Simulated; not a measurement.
Theory: DFT PBE, scalar-relativistic, plane waves, PAW. Settings: cutoff 420 eV, Γ-centred meshes spaced at most about 0.3 Å⁻¹, and about 0.25 Å⁻¹ or finer for metals (2π included), Gaussian smearing. No spin polarisation.

Temperature and zero-point effects are left out.

Two forms of HfSc2O3 were relaxed alike.

A.

Space group P6/mmm (No. 191). a = 5.230 Å, b = 5.230 Å, c = 3.085 Å, α = 90.00°, β = 90.00°, γ = 120.00°
```
atom  site  symmetry       x       y       z
  Hf    1b     6/mmm  0.0000  0.0000  0.5000
  Sc    2c      -6m2  0.3333  0.6667  0.0000
   O    3g       mmm  0.5000  0.0000  0.5000
```

B.

Space group P-4m2 (No. 115). a = 3.060 Å, b = 3.060 Å, c = 8.830 Å, α = 90.00°, β = 90.00°, γ = 90.00°
```json
{"atom": "Hf", "site": "1a", "symmetry": "-4m2", "x": "0.0000", "y": "0.0000", "z": "0.0000"}
{"atom": "Sc", "site": "2g", "symmetry": "2mm.", "x": "0.0000", "y": "0.5000", "z": "0.6436"}
{"atom": "O", "site": "2g", "symmetry": "2mm.", "x": "0.0000", "y": "0.5000", "z": "0.3921"}
{"atom": "O", "site": "1b", "symmetry": "-4m2", "x": "0.5000", "y": "0.5000", "z": "0.0000"}
```

Question: Which would you expect to be lower, and how large is the difference?

Answer: A is lower, by 110 meV/atom. A has space group P6/mmm (No. 191), 12.2 Å³/atom and no gap on its mesh; B has space group P-4m2 (No. 115), 13.8 Å³/atom and no gap. Counting O atoms around Hf and Sc (those within 1.25 times the shortest such distance or 1.15 times the sum of covalent radii, 1.27 where that leaves under three), A has Hf 6, Sc 6 and B has Hf 4, Sc 5. The denser one is the lower, and pressure would at first widen the difference. In A, Hf has 6 O at 2.61 Å, 2 Hf at 3.08 Å and 12 Sc at 3.39 Å; Sc is surrounded by 6 O at 2.16 Å, 5 Sc at 3.02–3.08 Å and 6 Hf at 3.39 Å; O has 4 Sc at 2.16 Å, 4 O at 2.61 Å and 2 Hf at 2.61 Å. In B, Hf is surrounded by 4 O at 2.16 Å, 4 Hf at 3.06 Å and 4 Sc at 3.50 Å; Sc has 5 O at 2.19–2.22 Å, 4 Sc at 3.06 Å, 4 Sc at 3.33 Å, 2 Hf at 3.50 Å and 2 O at 3.50 Å; O on a site of symmetry 2mm has 5 Sc at 2.19–2.22 Å; 1 more site not described. Both come from invented guesses.

These runs have no spin–orbit coupling, which can matter for Hf. Cells relaxed within their symmetry can be saddle points.
